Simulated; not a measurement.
# ThTe (CsCl type): a short molecular-dynamics run, part 2 of 2

Aim: set a supercell of ThTe (CsCl type) with 24 atoms in motion for 30 steps of 3 fs under a Langevin thermostat at 600 K, and follow temperature, energy and positions.

DFT PBEsol, scalar-relativistic, plane waves, PAW.

## Step 3: The output, continued: molecular dynamics, nvt_langevin, 600 K

Output, continued:

```text
SCF iter   2: F=—  HF=-239515.937310 eV  |F-HF|=—  |Δ(HF+E_count)|=   9.74e-4  Δρ=3.26e-4  dr2=1.91e-3  ethr=2.20e-6  ⟨swp⟩=1.1  Hψ=1617  notcnv=0
SCF iter   3: F=—  HF=-239515.936939 eV  |F-HF|=—  |Δ(HF+E_count)|=   3.71e-4  Δρ=8.55e-5  dr2=2.50e-4  ethr=5.67e-7  ⟨swp⟩=2.0  Hψ=1997  notcnv=0
SCF iter   4: F=—  HF=-239515.936908 eV  |F-HF|=—  |Δ(HF+E_count)|=   3.12e-5  Δρ=3.17e-5  dr2=1.66e-5  ethr=7.44e-8  ⟨swp⟩=2.0  Hψ=1717  notcnv=0
SCF iter   5: F=—  HF=-239515.937139 eV  |F-HF|=—  |Δ(HF+E_count)|=   2.31e-4  Δρ=1.05e-5  dr2=3.45e-6  ethr=4.94e-9  ⟨swp⟩=2.0  Hψ=2019  notcnv=0
SCF iter   6: F=—  HF=-239515.937138 eV  |F-HF|=—  |Δ(HF+E_count)|=   2.90e-7  Δρ=3.62e-6  dr2=2.17e-7  ethr=1.03e-9  ⟨swp⟩=2.0  Hψ=1742  notcnv=0
SCF iter   7: F=—  HF=-239515.937138 eV  |F-HF|=—  |Δ(HF+E_count)|=   2.84e-8  Δρ=1.35e-6  dr2=7.38e-8  ethr=6.47e-11  ⟨swp⟩=2.5  Hψ=2397  notcnv=0
SCF iter   8: F=-239515.937138 eV  HF=-239515.937138 eV  |F-HF|=3.58e-9  |Δ(HF+E_count)|=   5.65e-9  Δρ=4.76e-7  dr2=4.55e-9  ethr=7.14e-12  ⟨swp⟩=11.5  Hψ=8580  notcnv=0
SCF 31 converged in 8 iterations: F = -239515.937138 eV  dr2 = 4.55e-9
md step    30: t =    90.00 fs  T =   390.1 K  F+E_penalty+E_count = -239515.93713818 eV  E_kin = 1.210268 eV  P_inst = 2.8499 GPa  (8 SCF iters)
SCF converged after 8 iterations
Free energy (F): -239515.937138 eV
Harris-Foulkes:  -239515.937138 eV  (|F-HF|=3.58e-9)
Internal energy: -239515.919072 eV  (E = F + TS)
E sigma→0 (E₀):  -239515.928105 eV
Entropy (-TS):   -0.018067 eV (-0.753 meV/atom)
Fermi energy:    16.082110 eV
--- Per-component energies (eV) ---
  E_band       = -1972.380799
  E_kinetic    = 4925.087955
  E_local      = -15981.112837  (includes V_loc(G=0)·N_el)
  E_nonlocal   = -1771.516037
  E_hartree    = 9715.830052
  E_xc         = -6142.732584
  E_vxc        = -3426.338932  (∫ρ·V_xc dr)
  E_paw        = -197514.280733  (= ΣΔE_a)
  E_vpaw       = -5150.158984  (= ΣTr[D̂ρ^β])
  E_aug_tail   = -0.002291  (compensation charges beyond the density's cutoff)
  E_ewald      = -32753.338322
  E_core_change = 6.145726  (= ΣΔE_core)
  E_smearing   = -0.018067  (= −TS)
  E_closure    = 0.000000  (closes the sum)
  Σ components = -239515.937138   (vs F -239515.937138, Δ=0.00e0)
--- Forces (eV/Å), atoms counted from 1 ---
  atom   1  Th     0.86142335     0.68753004     0.01707066
  atom   2  Te    -0.61836803    -0.75795600     0.47337317
  atom   3  Th     0.60166083     0.20233548    -0.51463837
  atom   4  Te    -0.72737106    -0.74078023    -0.29019408
  atom   5  Th     0.87263518     0.00847816     0.18769743
  atom   6  Te    -0.29270516     0.83414919     0.09736600
  atom   7  Th     1.56476673     0.68624299    -0.14983356
  atom   8  Te    -0.72017353    -0.16472565    -0.33813088
  atom   9  Th    -0.64109150     0.37150917     0.29921896
  atom  10  Te    -0.27298582    -1.20962696    -0.32759334
  atom  11  Th    -0.00225087     0.70462448     0.19554659
  atom  12  Te    -0.33220761    -0.32618751     1.62280144
  atom  13  Th     0.97412561     1.19331295    -0.33569311
  atom  14  Te     0.15686899    -0.04007911    -0.23717894
  atom  15  Th     0.45914300    -0.31164760     0.11766798
  atom  16  Te    -0.10822796    -1.26373825    -0.03396576
  atom  17  Th     0.01537607     0.38239284     1.12876597
  atom  18  Te    -1.35077408    -0.77832525     0.18440000
  atom  19  Th    -0.13019327     0.54002515    -1.70325786
  atom  20  Te    -0.56748223    -0.26984807     0.31734988
  atom  21  Th    -0.17023030     0.11832024    -0.54848354
  atom  22  Te    -0.25010608     0.58151712     0.64433174
  atom  23  Th     0.18257186     0.67289002    -0.39978733
  atom  24  Te     0.49560721    -1.12039528    -0.40682799
  max |Σ_I F_I| component: 1.79e-5 eV/Å
--- Stress (GPa, compression-positive) ---
        0.412236       0.547240      -0.228930
        0.547240       3.682713      -0.043486
       -0.228930      -0.043486       3.863339
  P = ⅓ Tr σ = 2.6528 GPa (26.528 kbar)
--- Band table (eV; the first three rows and the last of 8) ---
  k-point 0: bands = ["-24.0702", "-24.0145", "-23.9993", "-23.9711", "-23.9615", "-23.9530", "-23.9411", "-23.9124", "-23.9068", "-23.8790", "-23.8629", "-23.8400", "-21.6214", "-21.6194", "-21.6157", "-21.6061", "-21.6035", "-21.6017", "-21.6014", "-21.5970", "-21.5865", "-21.5832", "-21.5131", "-21.5112", "-21.5073", "-21.5012", "-21.4947", "-21.4898", "-21.4869", "-21.4825", "-21.4794", "-21.4769", "-21.4736", "-21.4729", "-21.4717", "-21.4709", "-21.4697", "-21.4687", "-21.4666", "-21.4654", "-21.4623", "-21.4604", "-21.4602", "-21.4589", "-21.4562", "-21.4532", "-21.4503", "-21.4494", "-21.4487", "-21.4477", "-21.4446", "-21.4441", "-21.4436", "-21.4431", "-21.4413", "-21.4378", "-21.4366", "-21.4356", "-21.4335", "-21.4327", "-21.4286", "-21.4254", "-21.4212", "-21.4168", "-21.4140", "-21.4081", "-21.4043", "-21.4035", "-21.3989", "-21.3975", "-21.3899", "-21.3864", "-2.8181", "-2.8004", "-2.6185", "-2.5738", "-2.5653", "-2.5326", "-2.5099", "-2.4913", "-2.4593", "-2.4387", "-2.3176", "-2.3114", "-2.3049", "-2.2930", "-2.2713", "-2.2437", "-2.1687", "-2.1557", "-2.0659", "-1.9744", "-1.6801", "-1.6744", "-1.6361", "-1.6015", "-1.5936", "-1.5784", "-1.5720", "-1.5298", "-1.5211", "-1.5149", "-1.4975", "-1.4825", "-1.4767", "-1.4674", "-1.4543", "-1.4146", "2.7130", "3.8592", "3.9283", "3.9554", "4.0296", "4.0649", "4.0794", "4.1285", "4.4187", "4.5138", "4.5272", "4.5916", "9.3133", "9.3270", "10.1228", "10.1507", "10.2924", "10.3870", "10.3971", "10.4454", "10.7507", "10.8325", "10.9365", "10.9500", "11.0770", "11.1092", "11.8137", "11.8809", "11.9736", "12.0092", "12.0751", "12.0845", "12.9361", "12.9902", "13.0152", "13.0289", "13.1652", "13.2010", "13.2776", "13.3400", "13.5735", "13.6053", "13.6483", "13.6890", "13.8639", "13.9056", "13.9292", "14.1125", "14.1332", "14.2703", "14.3822", "14.4268", "14.5257", "14.8130", "14.8276", "14.9302", "14.9496", "15.0827", "15.0986", "16.1734", "16.1944", "16.5297", "16.5812", "16.6125", "16.6350", "16.8083", "16.8519", "16.9231", "16.9300", "16.9585", "16.9799", "16.9924", "17.0047", "17.0239", "17.0468", "17.0616", "17.0878", "17.1040", "17.1443", "17.1870", "17.2291", "17.2350", "17.2553", "17.2641", "17.2969", "17.3060", "17.3287", "17.3466", "17.3605", "17.3705", "17.3934", "17.4036", "17.4092", "17.4218"]
[... 3 lines left out ...]
--- MD trajectory: 30 steps, t = 0.0 → 90.0 fs ---
  final state: T = 390.1 K   F+E_penalty+E_count = -239515.93713818 eV   E_kin = 1.210268 eV
```

It took 6.5 min on 8 threads of Arm Neoverse V2, shared host; peak memory 5.3 GiB.

## Step 4: What the atoms did

One step in 2; energies are changes from step 0; msd is the mean square displacement from the start, the centre of mass held:

```tsv
time (fs)	T (K)	potential energy change (meV/atom)	pressure (GPa)	msd Te (Å²)	msd Th (Å²)
0.0	575	0.0	1.5	0.000	0.000
6.0	509	1.2	1.5	0.001	0.000
12.0	574	4.4	1.6	0.002	0.000
18.0	451	9.5	1.6	0.004	0.001
24.0	438	15.8	1.8	0.007	0.002
30.0	401	23.1	1.9	0.010	0.003
36.0	377	30.6	2.0	0.013	0.004
42.0	292	37.7	2.1	0.016	0.005
48.0	300	43.8	2.2	0.018	0.007
54.0	384	49.9	2.4	0.020	0.008
60.0	318	55.5	2.5	0.022	0.010
66.0	307	61.0	2.6	0.024	0.011
72.0	287	65.2	2.6	0.026	0.012
78.0	316	68.5	2.7	0.027	0.013
84.0	312	71.9	2.8	0.028	0.014
90.0	390	73.5	2.8	0.029	0.015
```

time (fs), T (K) and a bar:
```
      0.0        575 ##############################
      3.0        557 ############################
      9.0        529 #########################
     12.0        574 ##############################
     15.0        487 #####################
     21.0        457 #################
     24.0        438 ###############
     27.0        406 ############
     30.0        401 ############
     36.0        377 #########
     39.0        335 #####
     42.0        292 
     48.0        300 #
     51.0        350 ######
     54.0        384 ##########
     60.0        318 ###
     63.0        347 ######
     66.0        307 ##
     69.0        295 
     75.0        324 ###
     78.0        316 ###
     81.0        338 #####
     87.0        358 #######
     90.0        390 ##########
```

Pair distribution over the second half of the run:

```tsv
r (Å)	g Th–Th	g Th–Te	g Te–Te
0.68	0.00	0.00	0.00
0.84	0.00	0.00	0.00
1.00	0.00	0.00	0.00
1.16	0.00	0.00	0.00
1.32	0.00	0.00	0.00
1.48	0.00	0.00	0.00
1.64	0.00	0.00	0.00
1.80	0.00	0.00	0.00
1.96	0.00	0.00	0.00
2.12	0.00	0.00	0.00
2.28	0.00	0.00	0.00
2.44	0.00	0.00	0.00
2.60	0.00	0.00	0.00
2.76	0.00	0.00	0.00
2.92	0.00	0.00	0.00
3.08	0.00	3.43	0.00
3.24	0.00	8.68	0.00
3.40	0.00	7.17	0.13
3.56	0.94	0.86	1.48
3.72	4.34	0.00	5.07
```

First peaks of g(r) (not always the tallest), and, where a minimum follows, the mean number of second-named atoms round a first-named one up to the next minimum:

```tsv
pair	peak (Å)	height	minimum (Å)	neighbours
Th–Te	3.32	9.1	-	-
```

## Step 5: Frames from the trajectory

Extended XYZ, with forces in eV/Å:

```xyz
24
Lattice="11.384 0.000 0.000 0.000 7.589 0.000 0.000 0.000 7.589" Properties=species:S:1:pos:R:3:forces:R:3 pbc="T T T" time_fs=24.0 T=438 dE=0.3789
Th    0.000   -0.004    0.019    0.244   -0.037   -0.063
Te    1.982    1.949    1.871   -0.581   -0.378    0.229
Th   -0.033    0.000    3.807    0.507   -0.286   -0.001
Te    1.903    1.889    5.661   -0.023   -0.027    0.116
Th   -0.066    3.778   -0.004    0.693    0.057    0.053
Te    1.929    5.618    1.877   -0.220    0.407    0.046
Th   -0.075    3.776    3.817    0.747    0.354   -0.028
Te    1.937    5.659    5.670   -0.419    0.199    0.218
Th    3.805    0.000    0.000   -0.078    0.082   -0.114
Te    5.666    1.969    1.924    0.260   -0.458   -0.186
Th    3.805   -0.028    3.785   -0.236    0.323   -0.163
Te    5.711    1.931    5.583   -0.088   -0.178    0.744
Th    3.795    3.764   -0.013    0.163    0.247   -0.138
Te    5.674    5.709    1.868    0.204   -0.081    0.126
Th    3.788    3.815    3.820    0.004   -0.094   -0.293
Te    5.641    5.764    5.657    0.398   -0.469    0.296
Th    7.585    0.016   -0.019   -0.036    0.122    0.345
Te    9.572    1.910    1.968   -0.560   -0.241   -0.468
Th    7.604   -0.009    3.851   -0.038    0.079   -0.558
Te    9.547    1.903    5.667   -0.473   -0.160    0.341
Th    7.627    3.775    0.044   -0.406    0.089   -0.235
Te    9.527    5.669    1.891   -0.311    0.240    0.156
Th    7.595    3.790    3.795   -0.038    0.267    0.031
Te    9.432    5.706    5.776    0.286   -0.058   -0.455
24
Lattice="11.384 0.000 0.000 0.000 7.589 0.000 0.000 0.000 7.589" Properties=species:S:1:pos:R:3:forces:R:3 pbc="T T T" time_fs=45.0 T=290 dE=0.9807
Th   -0.023   -0.037    0.042    0.605    0.127   -0.158
Te    2.020    1.976    1.866   -0.879   -0.697    0.340
Th   -0.040   -0.015    3.821    0.759   -0.333    0.026
Te    1.917    1.894    5.651   -0.123   -0.159    0.150
Th   -0.100    3.765   -0.019    1.052    0.105    0.150
Te    1.943    5.554    1.859   -0.370    0.775    0.107
Th   -0.127    3.773    3.823    1.299    0.564    0.076
Te    1.984    5.654    5.711   -0.760    0.283    0.088
Th    3.838    0.004    0.000   -0.274    0.073   -0.065
Te    5.673    2.030    1.927    0.267   -0.840   -0.177
Th    3.798   -0.053    3.770   -0.281    0.609   -0.200
Te    5.700    1.946    5.500   -0.092   -0.283    1.255
Th    3.783    3.721    0.000    0.421    0.597   -0.381
Te    5.680    5.702    1.878    0.229    0.015    0.040
Th    3.766    3.851    3.834    0.117   -0.366   -0.421
Te    5.632    5.803    5.643    0.491   -0.708    0.420
Th    7.582    0.030   -0.044   -0.120    0.220    0.689
Te    9.637    1.914    1.985   -0.998   -0.408   -0.607
Th    7.631   -0.011    3.897   -0.192    0.175   -1.048
Te    9.578    1.900    5.663   -0.732   -0.238    0.455
Th    7.638    3.782    0.070   -0.548    0.017   -0.406
Te    9.537    5.649    1.889   -0.436    0.392    0.238
Th    7.582    3.793    3.799    0.087    0.383    0.005
Te    9.402    5.734    5.804    0.478   -0.303   -0.574
24
Lattice="11.384 0.000 0.000 0.000 7.589 0.000 0.000 0.000 7.589" Properties=species:S:1:pos:R:3:forces:R:3 pbc="T T T" time_fs=66.0 T=307 dE=1.4646
Th   -0.044   -0.086    0.040    0.856    0.436   -0.029
Te    2.005    1.959    1.855   -0.857   -0.784    0.438
Th   -0.045   -0.035    3.863    0.797   -0.242   -0.280
Te    1.960    1.917    5.654   -0.408   -0.400    0.051
Th   -0.099    3.768   -0.056    1.017   -0.006    0.316
Te    1.918    5.508    1.843   -0.376    1.009    0.185
Th   -0.168    3.755    3.819    1.537    0.656    0.051
Te    2.020    5.685    5.755   -0.865    0.129   -0.125
Th    3.891    0.010   -0.016   -0.528    0.085    0.123
Te    5.692    2.076    1.943    0.113   -1.133   -0.270
Th    3.784   -0.083    3.748   -0.188    0.844   -0.063
Te    5.704    1.963    5.451   -0.290   -0.445    1.562
Th    3.753    3.682    0.017    0.732    0.929   -0.527
Te    5.688    5.702    1.906    0.221    0.013   -0.089
Th    3.737    3.869    3.820    0.259   -0.483   -0.275
Te    5.672    5.834    5.656    0.218   -0.972    0.289
Th    7.578    0.038   -0.048   -0.110    0.319    0.915
Te    9.666    1.910    1.951   -1.155   -0.525   -0.444
Th    7.644   -0.026    3.934   -0.259    0.344   -1.451
Te    9.564    1.892    5.673   -0.667   -0.237    0.442
Th    7.623    3.792    0.073   -0.533   -0.035   -0.476
Te    9.506    5.622    1.862   -0.279    0.510    0.458
Th    7.578    3.774    3.821    0.216    0.639   -0.210
Te    9.387    5.766    5.816    0.550   -0.649   -0.591
24
Lattice="11.384 0.000 0.000 0.000 7.589 0.000 0.000 0.000 7.589" Properties=species:S:1:pos:R:3:forces:R:3 pbc="T T T" time_fs=90.0 T=390 dE=1.7647
Th   -0.047   -0.120    0.045    0.861    0.688    0.017
Te    1.951    1.939    1.851   -0.618   -0.758    0.473
Th   -0.038   -0.087    3.888    0.602    0.202   -0.515
Te    1.989    1.946    5.699   -0.727   -0.741   -0.290
Th   -0.090    3.777   -0.063    0.873    0.008    0.188
Te    1.885    5.521    1.861   -0.293    0.834    0.097
Th   -0.200    3.726    3.839    1.565    0.686   -0.150
Te    2.023    5.720    5.788   -0.720   -0.165   -0.338
Th    3.909   -0.028   -0.014   -0.641    0.372    0.299
Te    5.741    2.079    1.962   -0.273   -1.210   -0.328
Th    3.755   -0.075    3.729   -0.002    0.705    0.196
Te    5.685    1.944    5.438   -0.332   -0.326    1.623
Th    3.722    3.646    0.023    0.974    1.193   -0.336
Te    5.698    5.703    1.956    0.157   -0.040   -0.237
Th    3.694    3.848    3.783    0.459   -0.312    0.118
Te    5.703    5.860    5.692   -0.108   -1.264   -0.034
Th    7.565    0.038   -0.052    0.015    0.382    1.129
Te    9.697    1.933    1.860   -1.351   -0.778    0.184
Th    7.632   -0.040    3.950   -0.130    0.540   -1.703
Te    9.545    1.885    5.696   -0.567   -0.270    0.317
Th    7.568    3.787    0.074   -0.170    0.118   -0.548
Te    9.487    5.596    1.835   -0.250    0.582    0.644
Th    7.579    3.769    3.858    0.183    0.673   -0.400
Te    9.388    5.812    5.806    0.496   -1.120   -0.407
```

## Step 6: Outcome

What follows sums up all 2 parts.

| quantity | value |
| --- | --- |
| length | 30 steps of 3 fs |
| temperature, first and last step | 575 and 390 K |
| temperature, second half | mean 330 K, from 287 to 390 K |
| potential energy, second half | +60 meV/atom from the start |
| mean square displacement, second half | Te 0.024, Th 0.011 Å² |

What this shows: Against a set 600 K the second half averages 330 K with a spread of 31 K (in equilibrium 24 atoms would scatter by about 100 K, over a far longer run); 60 meV/atom has gone into potential energy, and a thermostat that acts over some 100 fs has not made it up in 90 fs. No atom gets farther than 0.27 Å from its start, with the drift of the whole removed, against a typical distance of 3.3 Å between sites at the start. A run of 90 fs with 24 atoms shows the motion but fixes no equilibrium value. Spin–orbit coupling is left out, though the cell holds Th; in elements this heavy it can shift levels and gaps by tenths of an eV. The k-mesh is coarse, so small energy differences aren't converged.
